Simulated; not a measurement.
# LaAs: the cost of one run

Method: DFT r²SCAN, scalar-relativistic, plane waves, PAW.

1 further run of the same task is left out (set aside as unsound or not needed).

## (1) The structure to begin with

The structure is cubic, space group Fm-3m (No. 225). The conventional cell has a = 6.204 Å, b = 6.204 Å, c = 6.204 Å, α = 90.00°, β = 90.00°, γ = 90.00°. La (site symmetry m-3m) is surrounded by 6 As at 3.10 Å. As (site symmetry m-3m) has 6 La at 3.10 Å as nearest neighbours.

As a file:

```xyz
2
Lattice="0.0000 3.1020 3.1020 3.1020 0.0000 3.1020 3.1020 3.1020 0.0000" Properties=species:S:1:pos:R:3 pbc="T T T"
La    3.1020    3.1020    3.1020
As    0.0000    0.0000    0.0000
```

This cell comes from an earlier session at r²SCAN: 29.848 Å³/atom at -0.08 GPa, on a 10×10×10 mesh.

Volume factors to run: 0.980, 1.020, 0.960, 1.040, 1.070.

## (2) Scaling the volume by 0.980

Contents of input.yaml:

```yaml
crystal:
  lattice:
    - [0.0, 3.0811609922, 3.0811609922]
    - [3.0811609922, 0.0, 3.0811609922]
    - [3.0811609922, 3.0811609922, 0.0]
  atoms:
    - { symbol: La, position: [0.5, 0.5, 0.5] }
    - { symbol: As, position: [0.0, 0.0, 0.0] }
basis:
  ecutwfc: 500
  ecutrho_ratio: 4
kpoints:
  mp_grid: { grid: [10, 10, 10] }
hamiltonian:
  xc: r2scan
scf:
  occupations: { method: gaussian, width: 0.05 }
output:
  forces: true
  stress: true
  eigenvalues: true
```

Run with:

```sh
$ dft run input.yaml --threads 2 --pin off --max-ram 3072MiB --backend cpu --events-out ev --progress --plain --runs-dir out
```

Q: Estimate wall time and peak memory on 2 threads of AMD EPYC 9R45 (Zen 5), shared host.

About 1.2 s, with a peak of 0.58 GiB.
